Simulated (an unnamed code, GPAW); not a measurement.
# Photoemission of H-terminated Si(111) with 3 oxygen atoms in back bonds of a 2×2 cell

Aim: core-level components, unfolded bands and work function of H-terminated Si(111) with 3 oxygen atoms in back bonds of a 2×2 cell.

Program: the unnamed code and GPAW 26.7.0. Level of theory: DFT, PBE, plane-wave PAW, default files, scalar-relativistic, in the first sound run; inputs show where later runs differ. Results are calculated unless marked as measured.

## Step 1: Starting point

The cell holds 35 atoms: 8 H, 24 Si and 3 O. Its edges and angles: a = 7.679 Å, b = 7.679 Å, c = 24.784 Å, α = 90.0°, β = 90.0°, γ = 60.0°. It derives from Si. How the cell was made: terminated face; group: H; share of top atoms: 0.25; rest: H; oxygen in back bonds: 3; lower face: H. Regions: ad, 7 atoms (4 H and 3 O); L1, 4 atoms (4 Si); L2, 4 atoms (4 Si); L3, 4 atoms (4 Si); mid, 4 atoms (4 Si); rest, 12 atoms (8 Si and 4 H). Vacuum lies along c.

## Step 2: Relaxing the atoms

The cut or typed positions aren't at rest, and spectra shift with geometry, so the relaxation comes first. 12 atoms are held to stand for the bulk. A dipole correction cancels the field between unlike faces.

File input.yaml:

```yaml
crystal:
  lattice:
    - [7.6791796437, 0.0, 0.0]
    - [3.8395898218, 6.6503646517, 0.0]
    - [0.0, 0.0, 24.7837769138]
  atoms:
    - { symbol: H, position: [0.0, 0.0, 0.717557174] }
    - { symbol: H, position: [0.5, 0.0, 0.681243096] }
    - { symbol: H, position: [0.0, 0.5, 0.681243096] }
    - { symbol: H, position: [0.5, 0.5, 0.681243096] }
    - { symbol: Si, position: [0.0, 0.0, 0.662279078] }
    - { symbol: O, position: [0.897870705, 0.20425859, 0.65050216] }
    - { symbol: O, position: [0.897870705, 0.897870705, 0.65050216] }
    - { symbol: O, position: [0.20425859, 0.897870705, 0.65050216] }
    - { symbol: Si, position: [0.5, 0.0, 0.625965] }
    - { symbol: Si, position: [0.0, 0.5, 0.625965] }
    - { symbol: Si, position: [0.5, 0.5, 0.625965] }
    - { symbol: Si, position: [0.833333333, 0.333333333, 0.59434137] }
    - { symbol: Si, position: [0.333333333, 0.333333333, 0.59434137] }
    - { symbol: Si, position: [0.833333333, 0.833333333, 0.59434137] }
    - { symbol: Si, position: [0.333333333, 0.833333333, 0.59434137] }
    - { symbol: Si, position: [0.833333333, 0.333333333, 0.49947048] }
    - { symbol: Si, position: [0.333333333, 0.333333333, 0.49947048] }
    - { symbol: Si, position: [0.833333333, 0.833333333, 0.49947048] }
    - { symbol: Si, position: [0.333333333, 0.833333333, 0.49947048] }
    - { symbol: Si, position: [0.166666667, 0.166666667, 0.46784685] }
    - { symbol: Si, position: [0.666666667, 0.166666667, 0.46784685] }
    - { symbol: Si, position: [0.166666667, 0.666666667, 0.46784685] }
    - { symbol: Si, position: [0.666666667, 0.666666667, 0.46784685] }
    - { symbol: Si, position: [0.166666667, 0.166666667, 0.37297596] }
    - { symbol: Si, position: [0.666666667, 0.166666667, 0.37297596] }
    - { symbol: Si, position: [0.166666667, 0.666666667, 0.37297596] }
    - { symbol: Si, position: [0.666666667, 0.666666667, 0.37297596] }
    - { symbol: Si, position: [0.0, 0.0, 0.34135233] }
    - { symbol: Si, position: [0.5, 0.0, 0.34135233] }
    - { symbol: Si, position: [0.0, 0.5, 0.34135233] }
    - { symbol: Si, position: [0.5, 0.5, 0.34135233] }
    - { symbol: H, position: [0.0, 0.0, 0.282442826] }
    - { symbol: H, position: [0.5, 0.0, 0.282442826] }
    - { symbol: H, position: [0.0, 0.5, 0.282442826] }
    - { symbol: H, position: [0.5, 0.5, 0.282442826] }
kpoints:
  mp_grid: { grid: [3, 3, 1] }
scf:
  occupations: { method: fermi_dirac, width: 0.02 }
  n_extra_bands: 25
hamiltonian:
  xc: pbe
  pseudopotentials: { kind: paw }
output:
  forces: true
  write_potential: true
  volumetric_format: []
efield:
  axis: 3
  dipole_correction: true
relax:
  f_tol: 0.03
  max_steps: 70
  constraints: [{ sites: [23, 24, 25, 26, 27, 28, 29, 30, 31, 32, 33, 34] }]
```

Run with:

```console
$ dft run input.yaml --threads 8 --pin off --max-ram 24576MiB --backend cpu --events-out ev --progress --plain --runs-dir out
```

Numbers of over 12 decimals in the logs are rounded to 6 here.

The log of the run:

```text
scf.n_extra_bands = 25 over 61 filled bands (N_el = 122.0): the run solves 86 bands
Engine: dft, aarch64-unknown-linux-gnu
Pseudopotentials: kind: paw
Pseudopotential: H, paw, valence charge 1, recommended cutoff 420 eV (normal), H.paw
Pseudopotential: Si, paw, valence charge 4, recommended cutoff 420 eV (normal), Si.paw
Pseudopotential: O, paw, valence charge 6, recommended cutoff 420 eV (normal), O.paw
Functional definition: PBE
  parameter kappa = 0.804
  parameter beta = 0.066725
  exchange = pbe_x(kappa = kappa, mu = beta*pi^2/3)
  correlation = pbe_c(beta = beta)
Crystal: 35 atoms, lattice volume = 1265.691 Å³
Basis set: ecut = 420 eV, 24701 PW (Γ), exchange–correlation on 108×108×360 points (8 copies of the dense FFT grid, shifted against one another)
Bands: 86, of which v1, the nominal top of the filled ones, is band 61 counted from 1 (60 counted from 0)
Symmetry: 6 space group operations
Space group: P3m1 (ITA 156), of the structure as read, at distance tolerance 1.1e-4 Å
k-points: 3 of 9 (time reversal used)
Non-local potential: H, projectors of the file, l = 0: 2, l = 1: 1
Non-local potential: Si, projectors of the file, l = 0: 2, l = 1: 2, l = 2: 2
Non-local potential: O, projectors of the file, l = 0: 2, l = 1: 2, l = 2: 1
PAW form: soft (Blöchl's): semilocal exchange-correlation on the pseudo side does not see the compensation charge
PAW one-centre angular grid: H, 110 points (default); XC on 64 Gauss nodes
PAW one-centre angular grid: Si, 110 points (default); XC on 64 Gauss nodes
PAW one-centre angular grid: O, 110 points (default); XC on 64 Gauss nodes
Initial density: superposition of atomic densities (neutral atoms: chi_scale 0, normalization atom), corrected by the library's trained network
Initial wavefunctions: pseudopotential atomic-orbital guess
Functional: x = pbe(κ = 0.804, μ = 0.219515), c = pbe(β = 0.066725)
SCF iter   1: F=—  HF=-17082.227470 eV  |F-HF|=—  |Δ(HF+E_count)|=         —  Δρ=3.29e-3  dr2=5.84e-1  ethr=1.77e-3  p=-0.185 e·Å  D=-2.65e-2 V/Å  ΔV_dip=0.66 eV  dr2_dipole=3.99e-3  V_vac-E_F(+/−)=4.56/3.90 eV  ⟨swp⟩=8.3  Hψ=1434  notcnv=0  defer=22
efield: sawtooth ramp at fractional position 0.9500 (placed from the atoms, in the widest stretch of the axis that holds none; the zero of the levels goes with the place), width 0.1000; the density the first Hamiltonian is built on has a dipole p = -0.185 e·Å; the dipole correction subtracts the counter field D = -2.65e-2 V/Å, which shifts the + side's vacuum level by +0.66 eV against the − side's; the planar-averaged density in the ramp window peaks in size at 1.1e-5 e/Å³
preconditioner: auto → Resta (q_TF=auto, 1.847 Å⁻¹)  ε∞=2.9  [insulator: Δε(μ)=1.055 eV  Ē_g=8.208 eV  σ=0.020 eV  W_gap=1.00  n_scr=134 (ndim 8)  ℏωp=11.2 eV  f_vac=0.524  D(μ)=0.00/eV (n_scr^D=0)  ε∞_Penn≈2.9  vacuum switching on, ρ_ref=4.9e-3 e/Å³]
SCF iter   2: F=—  HF=-17082.122630 eV  |F-HF|=—  |Δ(HF+E_count)|=   1.05e-1  Δρ=1.46e-3  dr2=4.70e-2  ethr=4.79e-4  p=-0.237 e·Å  D=-3.39e-2 V/Å  ΔV_dip=0.84 eV  dr2_dipole=9.46e-5  V_vac-E_F(+/−)=4.99/4.15 eV  ⟨swp⟩=4.0  Hψ=531  notcnv=0  defer=53
SCF iter   3: F=—  HF=-17082.119004 eV  |F-HF|=—  |Δ(HF+E_count)|=   3.63e-3  Δρ=7.43e-4  dr2=1.08e-2  ethr=3.85e-5  p=-0.237 e·Å  D=-3.38e-2 V/Å  ΔV_dip=0.84 eV  dr2_dipole=8.46e-4  V_vac-E_F(+/−)=4.99/4.16 eV  ⟨swp⟩=3.0  Hψ=320  notcnv=0  defer=53
SCF iter   4: F=—  HF=-17082.120909 eV  |F-HF|=—  |Δ(HF+E_count)|=   1.90e-3  Δρ=4.29e-4  dr2=9.28e-3  ethr=8.87e-6  p=-0.274 e·Å  D=-3.92e-2 V/Å  ΔV_dip=0.97 eV  dr2_dipole=3.16e-3  V_vac-E_F(+/−)=5.10/4.12 eV  ⟨swp⟩=2.7  Hψ=441  notcnv=0  defer=53
SCF iter   5: F=—  HF=-17082.119981 eV  |F-HF|=—  |Δ(HF+E_count)|=   9.28e-4  Δρ=1.23e-4  dr2=4.88e-4  ethr=7.61e-6  p=-0.254 e·Å  D=-3.63e-2 V/Å  ΔV_dip=0.90 eV  dr2_dipole=1.29e-4  V_vac-E_F(+/−)=5.09/4.19 eV  ⟨swp⟩=2.0  Hψ=273  notcnv=0  defer=53
SCF iter   6: F=—  HF=-17082.119994 eV  |F-HF|=—  |Δ(HF+E_count)|=   1.32e-5  Δρ=6.48e-5  dr2=6.35e-5  ethr=4.00e-7  p=-0.260 e·Å  D=-3.72e-2 V/Å  ΔV_dip=0.92 eV  dr2_dipole=3.86e-8  V_vac-E_F(+/−)=5.10/4.18 eV  ⟨swp⟩=2.0  Hψ=461  notcnv=0  defer=53
SCF iter   7: F=-17082.120011 eV  HF=-17082.120010 eV  |F-HF|=7.52e-7  |Δ(HF+E_count)|=   1.59e-5  Δρ=2.29e-5  dr2=8.79e-6  ethr=1.84e-8  p=-0.261 e·Å  D=-3.73e-2 V/Å  ΔV_dip=0.92 eV  dr2_dipole=4.06e-8  V_vac-E_F(+/−)=5.10/4.18 eV  ⟨swp⟩=12.3  Hψ=2457  notcnv=0
SCF 1 converged in 7 iterations: F = -17082.120011 eV  dr2 = 8.79e-6
  greatest PAW one-centre occupation: 0.891 electrons in one spin orbital (limit 2), on the O atom at site 7 (counted from 0), in its partial waves of l = 0
relax step   1: F+E_penalty+E_count = -17082.12001066 eV  Δ(F+E_penalty+E_count) = +0.000e0 eV  max|allowed force component| = 1.325e1 eV/Å  Δτ_max = 0.0000 Å  (7 SCF iters, dr2 threshold 2.25e-5 eV, accepted)
Initial density: handed on by an earlier stage of this run
Initial wavefunctions: those handed on with the density
iter 1 solved again at ethr=9.09e-4 eV; its pass at ethr=3.10e-3 eV (dr2=1.11e0 eV) is discarded
SCF iter   1: F=—  HF=-17086.946996 eV  |F-HF|=—  |Δ(HF+E_count)|=         —  Δρ=1.00e-2  dr2=1.15e0  ethr=9.09e-4  p=-0.261 e·Å  D=-3.73e-2 V/Å  ΔV_dip=0.92 eV  dr2_dipole=5.38e-3  V_vac-E_F(+/−)=5.11/4.19 eV  ⟨swp⟩=1.0  Hψ=1106  notcnv=0  defer=20
efield: sawtooth ramp at fractional position 0.9500 (handed on by an earlier solve), width 0.1000; the density the first Hamiltonian is built on has a dipole p = -0.261 e·Å; the dipole correction subtracts the counter field D = -3.73e-2 V/Å, which shifts the + side's vacuum level by +0.92 eV against the − side's; the planar-averaged density in the ramp window peaks in size at 2.8e-6 e/Å³
preconditioner: auto → Resta (q_TF=auto, 1.847 Å⁻¹)  ε∞=2.9  [insulator: Δε(μ)=1.160 eV  Ē_g=8.086 eV  σ=0.020 eV  W_gap=1.00  n_scr=134 (ndim 8)  ℏωp=11.2 eV  f_vac=0.521  D(μ)=0.00/eV (n_scr^D=0)  ε∞_Penn≈2.9  vacuum switching on, ρ_ref=4.7e-3 e/Å³]
SCF iter   2: F=—  HF=-17086.607166 eV  |F-HF|=—  |Δ(HF+E_count)|=   3.40e-1  Δρ=4.02e-3  dr2=1.62e-1  ethr=9.09e-4  p=-0.219 e·Å  D=-3.13e-2 V/Å  ΔV_dip=0.77 eV  dr2_dipole=1.21e-2  V_vac-E_F(+/−)=5.01/4.24 eV  ⟨swp⟩=3.0  Hψ=401  notcnv=0  defer=20
SCF iter   3: F=—  HF=-17086.584625 eV  |F-HF|=—  |Δ(HF+E_count)|=   2.25e-2  Δρ=1.85e-3  dr2=1.11e-1  ethr=1.33e-4  p=-0.334 e·Å  D=-4.78e-2 V/Å  ΔV_dip=1.18 eV  dr2_dipole=3.90e-2  V_vac-E_F(+/−)=5.30/4.12 eV  ⟨swp⟩=3.0  Hψ=520  notcnv=0  defer=54
[...]
SCF iter   3: F=—  HF=-17088.341638 eV  |F-HF|=—  |Δ(HF+E_count)|=   3.27e-5  Δρ=2.18e-5  dr2=4.34e-6  ethr=8.48e-8  p=-0.070 e·Å  D=-9.94e-3 V/Å  ΔV_dip=0.25 eV  dr2_dipole=8.44e-9  V_vac-E_F(+/−)=4.47/4.22 eV  ⟨swp⟩=2.3  Hψ=332  notcnv=0  defer=54
SCF iter   4: F=—  HF=-17088.341549 eV  |F-HF|=—  |Δ(HF+E_count)|=   8.90e-5  Δρ=6.04e-6  dr2=4.51e-7  ethr=3.55e-9  p=-0.070 e·Å  D=-9.94e-3 V/Å  ΔV_dip=0.25 eV  dr2_dipole=1.64e-10  V_vac-E_F(+/−)=4.47/4.22 eV  ⟨swp⟩=2.0  Hψ=387  notcnv=0  defer=54
SCF iter   5: F=-17088.341549 eV  HF=-17088.341549 eV  |F-HF|=7.13e-8  |Δ(HF+E_count)|=   2.41e-9  Δρ=2.65e-6  dr2=9.42e-8  ethr=8.20e-11  p=-0.070 e·Å  D=-9.94e-3 V/Å  ΔV_dip=0.25 eV  dr2_dipole=1.05e-8  V_vac-E_F(+/−)=4.47/4.22 eV  ⟨swp⟩=10.0  Hψ=1853  notcnv=0
SCF 8 converged in 5 iterations: F = -17088.341549 eV  dr2 = 9.42e-8
relax step   8: F+E_penalty+E_count = -17088.34154894 eV  Δ(F+E_penalty+E_count) = -1.705e-4 eV  max|allowed force component| = 1.658e-2 eV/Å  Δτ_max = 0.0062 Å  (5 SCF iters, accepted)
NSCF: frozen V_eff on 3 k-points
the band table was solved once a step of the walk had ended and its energy, with any forces and stress, was formed, with the checks that follow a solve (1807 applications of the Hamiltonian). They found nothing against the state; the energy, forces and stress were not computed again (output.eigenvalues in the input reference)
WARN: The output density's exchange-correlation potential varies sharply where the density is thin. Do not read a vacuum level from v_tot or v_xc, or from such a field of the output density. On a cell that repeats whose density bears no net charge and no dipole along the vacuum's axis use v_es (v_loc + v_h of the components); under efield.dipole_correction with no amplitude use v_es + v_field, which holds any externa [...]
SCF converged after 5 iterations
Free energy (F): -17088.341549 eV
Harris-Foulkes:  -17088.341549 eV  (|F-HF|=7.13e-8)
Internal energy: -17088.341549 eV  (E = F + TS)
E sigma→0 (E₀):  -17088.341549 eV
Fermi energy:    0.071607 eV
Dipole field:    D = -0.009884 V/Å  (p = -0.069134 e·Å, saw-weighted, corrected)
Work function:   Φ+ = 4.4681 eV   Φ− = 4.2232 eV
Levels:          The Fermi level and band energies are counted from a zero that moves with the ramp; work functions are not
--- Per-component energies (eV) ---
  E_band       = -743.265241
  E_kinetic    = 1627.076468
  E_local      = -37298.359341  (includes V_loc(G=0)·N_el)
  E_nonlocal   = 782.438765
  E_hartree    = 17911.113710
  E_xc         = -1620.953128
  E_vxc        = -1500.708286  (∫ρ·V_xc dr)
  E_paw        = -12789.541791  (= ΣΔE_a)
  E_vpaw       = -176.316513  (= ΣTr[D̂ρ^β])
  E_aug_tail   = -0.002283  (compensation charges beyond the density's cutoff)
  E_efield     = 0.000342  (sawtooth field / dipole correction)
  E_vefield    = 0.352969  (∫n·V_field dr)
  E_ewald      = 14299.885710
  E_smearing   = -0.000000  (= −TS)
  E_closure    = -0.000000  (closes the sum)
  Σ components = -17088.341549   (vs F -17088.341549, Δ=0.00e0)
--- Forces (eV/Å), atoms counted from 1 ---
  atom   1  H      0.00000000    -0.00000000     0.00545763
  atom   2  H     -0.00000000     0.00247466    -0.00530225
  atom   3  H      0.00214312    -0.00123733    -0.00530225
  atom   4  H     -0.00214312    -0.00123733    -0.00530225
  atom   5  Si    -0.00000000    -0.00000000    -0.01658412
  atom   6  O      0.00000000    -0.00314320     0.00561459
  atom   7  O      0.00272209     0.00157160     0.00561459
  atom   8  O     -0.00272209     0.00157160     0.00561459
  atom   9  Si    -0.00000000     0.00213712     0.00642633
  atom  10  Si     0.00185080    -0.00106856     0.00642633
  atom  11  Si    -0.00185080    -0.00106856     0.00642633
  atom  12  Si    -0.00000000     0.00274845    -0.00202619
  atom  13  Si     0.00000000     0.00000000    -0.00168733
  atom  14  Si    -0.00238023    -0.00137423    -0.00202619
  atom  15  Si     0.00238023    -0.00137423    -0.00202619
  atom  16  Si    -0.00000000     0.00246361     0.00152049
  atom  17  Si    -0.00000000    -0.00000000     0.00483471
  atom  18  Si    -0.00213355    -0.00123180     0.00152049
  atom  19  Si     0.00213355    -0.00123180     0.00152049
  atom  20  Si     0.00326990     0.00188788    -0.00009422
  atom  21  Si    -0.00326990     0.00188788    -0.00009422
  atom  22  Si     0.00000000    -0.00377575    -0.00009422
  atom  23  Si     0.00000000     0.00000000    -0.00120398
  atom  24  Si    -0.10779039    -0.06223281    -0.29671886
  atom  25  Si     0.10779039    -0.06223281    -0.29671886
  atom  26  Si    -0.00000000     0.12446562    -0.29671886
  atom  27  Si     0.00000000    -0.00000000     0.53495336
  atom  28  Si     0.00000000     0.00000000     0.72945918
  atom  29  Si    -0.00000000     0.08800044     0.90816858
  atom  30  Si     0.07621062    -0.04400022     0.90816858
  atom  31  Si    -0.07621062    -0.04400022     0.90816858
  atom  32  H     -0.00000000     0.00000000    -0.78766927
  atom  33  H      0.00000000    -0.04366547    -0.77352726
  atom  34  H     -0.03781541     0.02183274    -0.77352726
  atom  35  H      0.03781541     0.02183274    -0.77352726
  max |Σ_I F_I| component: 2.56e-4 eV/Å
--- Band table (eV) ---
  k-point 0: bands = [... 57 lower, -0.8377, -0.7721, -0.4778, -0.4778, 0.6074, 0.6934, 0.9207, 0.9207, ... 21 higher]
  k-point 1: bands = [... 57 lower, -1.2532, -1.1736, -1.0710, -0.7856, 0.8315, 1.0756, 1.3627, 1.7795, ... 21 higher]
  k-point 2: bands = [... 57 lower, -1.7382, -1.4696, -1.2912, -1.1406, 1.3575, 1.4082, 1.7049, 2.3204, ... 21 higher]
--- Relaxed structure (8 steps of the walk, 8 accepted, 0 SCFs on fresh bases) ---
  F+E_penalty+E_count = -17088.34154894 eV   max|allowed force component| = 1.658e-2 eV/Å
  atoms:
    - { symbol: H, position: [5.975725928370486e-18, 0, 0.742573] }
    - { symbol: H, position: [0.489010, 0.021980, 0.682557] }
    - { symbol: H, position: [0.021980, 0.489010, 0.682557] }
    - { symbol: H, position: [0.489010, 0.489010, 0.682557] }
    - { symbol: Si, position: [4.97571837727699e-18, 0, 0.683109] }
    - { symbol: O, position: [0.888524, 0.222952, 0.657925] }
    - { symbol: O, position: [0.888524, 0.888524, 0.657925] }
    - { symbol: O, position: [0.222952, 0.888524, 0.657925] }
    - { symbol: Si, position: [0.494404, 0.011192, 0.622142] }
    - { symbol: Si, position: [0.011192, 0.494404, 0.622142] }
    - { symbol: Si, position: [0.494404, 0.494404, 0.622142] }
    - { symbol: Si, position: [0.825018, 0.349963, 0.599404] }
    - { symbol: Si, position: [0.333333, 0.333333, 0.587706] }
    - { symbol: Si, position: [0.825018, 0.825018, 0.599404] }
    - { symbol: Si, position: [0.349963, 0.825018, 0.599404] }
    - { symbol: Si, position: [0.838474, 0.323053, 0.502462] }
    - { symbol: Si, position: [0.333333, 0.333333, 0.494894] }
    - { symbol: Si, position: [0.838474, 0.838474, 0.502462] }
    - { symbol: Si, position: [0.323053, 0.838474, 0.502462] }
    - { symbol: Si, position: [0.165404, 0.165404, 0.467066] }
    - { symbol: Si, position: [0.669192, 0.165404, 0.467066] }
    - { symbol: Si, position: [0.165404, 0.669192, 0.467066] }
    - { symbol: Si, position: [0.666667, 0.666667, 0.472627] }
    - { symbol: Si, position: [0.166667, 0.166667, 0.372976] }
    - { symbol: Si, position: [0.666667, 0.166667, 0.372976] }
    - { symbol: Si, position: [0.166667, 0.666667, 0.372976] }
    - { symbol: Si, position: [0.666667, 0.666667, 0.372976] }
    - { symbol: Si, position: [0.0, 0.0, 0.341352] }
    - { symbol: Si, position: [0.500000, 0.0, 0.341352] }
    - { symbol: Si, position: [-2.7755575615628914e-17, 0.500000, 0.341352] }
    - { symbol: Si, position: [0.500000, 0.500000, 0.341352] }
    - { symbol: H, position: [0.0, 0.0, 0.282442826] }
    - { symbol: H, position: [0.500000, 0.0, 0.282442826] }
    - { symbol: H, position: [-2.7755575615628914e-17, 0.500000, 0.282442826] }
    - { symbol: H, position: [0.500000, 0.500000, 0.282442826] }
```

The job ended after 31 s (8 threads of Arm Neoverse V2, shared host; peak memory 1.9 GiB).

Relaxation path:

```csv
step,energy less that of the first step (eV),largest force component (eV/Å)
1,0.0000,13.2472
2,-4.4487,7.7318
3,-5.9053,3.5362
4,-6.1615,1.1622
5,-6.2102,0.2454
6,-6.2194,0.1274
7,-6.2214,0.0427
8,-6.2215,0.0166
```

The run keeps the 6 symmetry operations that it works with, so distortions that break them were not tested.

The atoms that moved most (Å):

```csv
atom,dx,dy,dz,length
H1,0.000,0.000,0.620,0.620
Si5,0.000,0.000,0.516,0.516
O7,-0.108,-0.062,0.184,0.222
O6,0.000,0.124,0.184,0.222
O8,0.108,-0.062,0.184,0.222
Si12,0.000,0.111,0.125,0.167
Si15,0.096,-0.055,0.125,0.167
Si14,-0.096,-0.055,0.125,0.167
```

The relaxed structure:

```cif
data_structure
_symmetry_space_group_name_H-M 'P 1'
_symmetry_Int_Tables_number 1
_cell_length_a 7.6792
_cell_length_b 7.6792
_cell_length_c 24.7838
_cell_angle_alpha 90.000
_cell_angle_beta 90.000
_cell_angle_gamma 60.000
_cell_volume 1265.69
loop_
_atom_site_label
_atom_site_type_symbol
_atom_site_fract_x
_atom_site_fract_y
_atom_site_fract_z
_atom_site_occupancy
H1 H 0.00000 0.00000 0.74257 1
H2 H 0.48901 0.02198 0.68256 1
H3 H 0.02198 0.48901 0.68256 1
H4 H 0.48901 0.48901 0.68256 1
Si5 Si 0.00000 0.00000 0.68311 1
O6 O 0.88852 0.22295 0.65792 1
O7 O 0.88852 0.88852 0.65792 1
O8 O 0.22295 0.88852 0.65792 1
Si9 Si 0.49440 0.01119 0.62214 1
Si10 Si 0.01119 0.49440 0.62214 1
Si11 Si 0.49440 0.49440 0.62214 1
Si12 Si 0.82502 0.34996 0.59940 1
Si13 Si 0.33333 0.33333 0.58771 1
Si14 Si 0.82502 0.82502 0.59940 1
Si15 Si 0.34996 0.82502 0.59940 1
Si16 Si 0.83847 0.32305 0.50246 1
Si17 Si 0.33333 0.33333 0.49489 1
Si18 Si 0.83847 0.83847 0.50246 1
Si19 Si 0.32305 0.83847 0.50246 1
Si20 Si 0.16540 0.16540 0.46707 1
Si21 Si 0.66919 0.16540 0.46707 1
Si22 Si 0.16540 0.66919 0.46707 1
Si23 Si 0.66667 0.66667 0.47263 1
Si24 Si 0.16667 0.16667 0.37298 1
Si25 Si 0.66667 0.16667 0.37298 1
Si26 Si 0.16667 0.66667 0.37298 1
Si27 Si 0.66667 0.66667 0.37298 1
Si28 Si 0.00000 0.00000 0.34135 1
Si29 Si 0.50000 0.00000 0.34135 1
Si30 Si 0.00000 0.50000 0.34135 1
Si31 Si 0.50000 0.50000 0.34135 1
H32 H 0.00000 0.00000 0.28244 1
H33 H 0.50000 0.00000 0.28244 1
H34 H 0.00000 0.50000 0.28244 1
H35 H 0.50000 0.50000 0.28244 1
```

This step gave:

| Property | Result |
| --- | --- |
| free energy | -17088.3415 eV |
| Fermi energy | 0.07161 eV |
| symmetry operations | 6 |
| gap on the k-mesh | 1.085 eV |
| ionisation potential, upper face | 5.018 eV |
| upper vacuum level less the lowest empty level (Kohn–Sham affinity) | 3.933 eV |
| ionisation potential, lower face | 4.772 eV |

The relaxation ends 178 meV an atom lower, with a largest force component of 0.017 eV/Å on the free atoms.

(Continued in part 2 of 4.)

[Logs are printed without paths, hosts, clocks, repeated set-up lines and the standing remarks that a program may print on its own settings, such as how far it seeks lower states.]

[Hosts, paths, dates, database ids (printed as entryN), source tags and the programs' standing remarks are cut or masked in the printed files.]

[Maps of the electrostatic potential energy from the unnamed code leave out the sawtooth potential of an applied field or a dipole correction, so their vacuum need not be flat; work functions include it.]
